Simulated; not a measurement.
Trial structure of Ga3B2Sb5, not yet relaxed:

```xyz
10
Lattice="-1.9860 9.9301 2.8087 1.9860 -9.9301 2.8087 1.9860 9.9301 -2.8087" Properties=species:S:1:pos:R:3 pbc="T T T"
Ga    0.0000    3.9720    0.0000
Ga    0.0000   15.8881    0.0000
Ga    0.0000    0.0000    0.0000
B     0.0000    7.9441    0.0000
B     0.0000   11.9161    0.0000
Sb    0.0000   13.9021    1.4043
Sb    0.0000    5.9581    1.4043
Sb    1.9860    7.9441   -1.4043
Sb    0.0000    9.9301    1.4043
Sb    0.0000    1.9860    1.4043
```

The calculation used DFT PBE, scalar-relativistic, plane waves, PAW. Plane waves to 420 eV, a k mesh through Γ of 6×6×6 on the computed 10-atom cell and Gaussian smearing (0.10 eV); no spin polarisation.

Energies over the elements count from the elements' standard structures at the same level, with no fitted energy shifts.

Q: What does a single point on this coarse mesh give?

A: The pressure is 11.8 GPa (the mean over three directions, positive in compression), the largest force is 3.49 eV/Å, and the energy is +0.43 eV/atom against the elements. The shortest distance is 2.43 Å.

Q: How much does it gain on relaxing, and where does it end?

A: Relaxing gains about 0.28 eV/atom (the start's value is from the coarse mesh, so the gain is rough) in 11 ionic steps and ends at +0.15 eV/atom on the finer mesh. The symmetry stays Imm2 (No. 44). The volume per atom grows by 11.7 %, from 22.2 to 24.8 Å³. The shortest distance goes from 2.43 Å (B–Sb and Ga–Sb) to 2.31 Å (B–Sb). Conventional cell: a = 4.089 Å, b = 20.495 Å, c = 5.909 Å. Ga on a site of symmetry m has 4 Sb at 2.63–2.67 Å; around B lie 4 Sb at 2.31–2.40 Å; around Sb on a site of symmetry m lie 1 B at 2.31 Å and 3 Ga at 2.63–2.67 Å; 3 more sites not described.

The last run used a 12×12×12 mesh for its 10-atom cell and Gaussian smearing of 0.10 eV. These runs have no spin–orbit coupling, which can matter for Sb. The relaxation can't lower the symmetry of the start. A structure relaxed within its symmetry needn't be a true minimum.

Wall times with 10 atoms in the input, where recorded: PBE single point, 12 s; PBE cell relaxation (2 runs), 96 s to 8.8 min each. They ran on 4 threads of Intel Xeon Platinum 8488C (Sapphire Rapids). Launch command: `dft run input.yaml --threads 4 --pin off --max-ram 8192MiB --backend cpu --events-out ev --progress --plain --runs-dir out`. Each time covers all that its run computed. The hosts were shared, and the program was a development build.
